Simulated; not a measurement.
Calculated gradients around a point defect for GaAs with Sb replacing As

Defect: Sb replacing As, neutral cell, 54 atoms; a supercell of GaAs (zinc blende type, F-43m) built from an entry of the Crystallography Open Database (COD), with the ions relaxed around the defect (PBE).

```cif
data_Ga27SbAs26
_symmetry_space_group_name_H-M 'F-43m'
_symmetry_Int_Tables_number 216
_cell_length_a 16.9611
_cell_length_b 16.9611
_cell_length_c 16.9611
_cell_angle_alpha 90.000
_cell_angle_beta 90.000
_cell_angle_gamma 90.000
loop_
_atom_site_label
_atom_site_type_symbol
_atom_site_symmetry_multiplicity
_atom_site_Wyckoff_symbol
_atom_site_fract_x
_atom_site_fract_y
_atom_site_fract_z
Ga1 Ga 16 e 0.4126 0.0874 0.4126
Ga3 Ga 24 g 0.7500 0.0832 0.7500
Ga5 Ga 48 h 0.7502 0.9168 0.5832
Ga14 Ga 4 d 0.7500 0.7500 0.7500
Ga18 Ga 16 e 0.0835 0.5835 0.9165
Sb Sb 4 a 0.5000 0.0000 0.5000
As29 As 48 h 0.6676 0.9998 0.6676
As32 As 16 e 0.8334 0.8334 0.6666
As36 As 16 e 0.1668 0.6668 0.8332
As42 As 24 f 0.0000 0.6665 0.0000
```

One atom of each set is listed; the run and its k-mesh use a cell of 54 atoms with edges of 11.99, 11.99, 11.99 Å.

Level of theory: DFT, r2SCAN, plane waves and PAW, scalar-relativistic, 500 eV cutoff, Γ-centred 2×2×2 k-points, Fermi–Dirac smearing 0.01 eV.

V_zz is the principal component of the electric field gradient with the largest magnitude, η = (V_xx − V_yy)/V_zz and C_Q = eQV_zz/h.

Moments used: Q(121Sb) = -543.0 mb; Q(69Ga) = 171.0 mb; Q(75As) = 311.0 mb.

Q: List the sites by distance from the defect with their parameters.

A: The run is not spin-polarised.

| site | atoms alike | distance (Å) | to the next image (Å) | V_zz (10²¹ V/m²) | η | C_Q (MHz) |
| --- | --- | --- | --- | --- | --- | --- |
| Sb | 1 | 0.00 | 11.99 | 0.00 | – | 0 |
| Ga1 | 4 | 2.57 | 10.01 | -0.39 | 0.00 | -1.63 |
| As29 | 12 | 4.02 | 7.97 | -1.60 | 0.12 | -12.0 |
| Ga5 | 12 | 4.69 | 8.36 | -0.16 | 0.78 | -0.652 |
| As42 | 6 | 5.66 | 8.94 | -0.024 | 0.78 | -0.179 |
| Ga3 | 6 | 6.16 | 6.16 | 0.69 | 0.23 | 2.86 |
| As32 | 4 | 6.92 | 6.92 | 0.070 | 0.00 | 0.528 |
| As36 | 4 | 6.92 | 6.92 | 0.24 | 0.00 | 1.79 |
| Ga18 | 4 | 7.34 | 7.34 | -0.19 | 0.00 | -0.781 |
| Ga14 | 1 | 7.34 | 7.34 | 0.00 | – | 0 |

In the pure host every site is cubic and has no gradient, so all of these come from the defect and its images; values under about 0.05 can also be noise of the relaxation.

The impurity has 4 Ga at 2.57 Å.

The defect repeats with the cell of 54 atoms, so it feels its images. Ga3, As32, As36, Ga18 and Ga14 lie about as near to a second image as to the first, so V_zz and η there (zeros too) aren't those beside a lone defect. The relaxation keeps the site symmetry -43m of the start, so the impurity can't leave its site; a start off the site could end lower. Without spin–orbit coupling (the program notes it for Sb) the gradients can shift by some per cent, and by up to a factor of two as the program warns. With a gap of 1.0 eV on this mesh, small gradients can still move by 0.1 × 10²¹ V/m² or more as the k-mesh gets denser.

The run behind this (54 atoms in its input) took 57 s of wall time on 4 threads of Intel Xeon 6975P-C (Granite Rapids), with a peak memory of 6.3 GiB. The command was `dft run input.yaml --threads 4 --pin off --max-ram 8192MiB --backend cpu --events-out ev --progress --plain --runs-dir out`. The machine was shared with other jobs. The program was a development build.
